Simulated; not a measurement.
## La₂S₃: reading a single point

```
La S
1.0
     3.38098    5.85603    0.00000
    -3.38098    5.85603    0.00000
    -3.38098    1.95201    6.33941
La S
4 6
Direct
  0.50000 0.00000 0.50000
  0.00000 0.00000 0.00000
  0.33330 0.33340 0.99990
  0.66670 0.66660 0.00010
  0.58330 0.16670 0.75000
  0.25000 0.83330 0.75000
  0.91670 0.50000 0.75000
  0.41670 0.83330 0.25000
  0.75000 0.16670 0.25000
  0.08330 0.50000 0.25000
```

Single point with HSE06, no spin polarisation. Cutoff 420 eV, PAW datasets, 4×4×4 Γ-centred k mesh, fermi-dirac filling (width 0.0187 eV).

(1) Describe some of the short contacts.

(2) Which atom feels the largest force, and which way?

(3) How is the charge shared?

(4) What is the formation energy?

(5) Is there a gap, and of what kind?

(6) Is the cell too large or too small?

(7) Which orbitals make up the band edges?

Origin: a known structure type with other elements, at an estimated volume, so it need not be a known compound. Caveats: atoms or cell far from equilibrium; the exchange threshold is loose for a stress; the SCF threshold is loose for a stress.

Cost: 5.9 min on 2 threads of Arm Neoverse V2, with other jobs on the host, peak memory 4.3 GiB (start from the program's own first density). The time holds forces, stress, Bader, DOS, ELF.

Results:

(1) La–S at 2.75 Å: least valence density 0.35 e/Å³ and ELF 0.25 there. La–La at 3.17 Å: least valence density 0.13 e/Å³ and ELF 0.03 there. Both are smooth PAW fields, read partly inside the augmentation spheres.

(2) The largest is on La3 (and as large on other atoms): 2.31 eV/Å, components (0.00, 0.00, -2.31). It makes 55° with the line to a nearest neighbour, S5 at 2.75 Å.

(3) Bader charges in e: La +1.81 to +1.88, S -1.23. In the mean La gives up most and S takes most.

(4) -1.95 eV an atom against the elements' usual phases (free molecules for gases, crystals otherwise, with no correction for O₂ or N₂), so it is bound against them; other compounds may still compete. Relaxing would lower it.

(5) The gap is 2.48 eV, indirect (the least direct gap found is 2.59 eV).

(6) The pressure is 16.5 GPa (compression positive), so with the atoms held at these fractions the cell would first expand; the forces are large, so a full relaxation may end otherwise. The principal stresses 16.0, 16.0, 17.5 GPa differ, so its shape would change too.

(7) Within 0.7 eV of the edges, the states project mainly on S p (83 %) below the gap and on La d (82 %) above it.
